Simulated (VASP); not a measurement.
Mg₂Sn (strained antifluorite): one r²SCAN single-point calculation in two programs

```
Sn Mg
1.0
     0.00000    3.37994    3.27854
     3.37994    0.00000    3.27854
     3.37994    3.37994    0.00000
Sn Mg
1 2
Direct
  0.00000 0.00000 0.00000
  0.25000 0.25000 0.25000
  0.75000 0.75000 0.75000
```

The two codes use different PAW datasets and cutoffs. VASP's cell holds 18 valence electrons and the unnamed code's 34. The unnamed code's stress includes a Pulay correction; VASP's doesn't.

Cutoffs: 520 eV in VASP, 500 eV in the unnamed code. k meshes: 6×6×6 and 6×6×6.

|  | VASP | unnamed code |
| --- | --- | --- |
| gap between bands v and c | -0.07 eV (bands overlap: a metal) | -0.05 eV (bands overlap: a metal) |
| least direct gap | 2.00 eV | 2.01 eV |
| pressure | 1.3 GPa | 1.5 GPa |

Band v is the last that the valence electrons fill when counted band by band, and c is the next. Levels in eV from the top of v, the unnamed code:

```
point    v−1      v     c   c+1
    Γ  -0.13   0.00  2.10  2.25
    X  -2.32  -2.25  0.27  0.35
    K  -3.84  -2.10  0.46  2.72
    L  -1.08  -0.87  1.14  2.34
    W  -3.89  -2.95  2.78  3.13
```

VASP:

```tsv
point	v−1	v	c	c+1
Γ	-0.13	0.00	2.09	2.24
X	-2.32	-2.26	0.25	0.35
K	-3.85	-2.11	0.45	2.71
L	-1.09	-0.88	1.12	2.33
W	-3.90	-2.96	2.79	3.12
```

The r2SCAN single point behind this (3 atoms in its input) took 87 s on one MPI rank of Intel Xeon Platinum 8488C. Command: `mpirun -np 1 vasp_std`. The host was shared, so the time is rough.
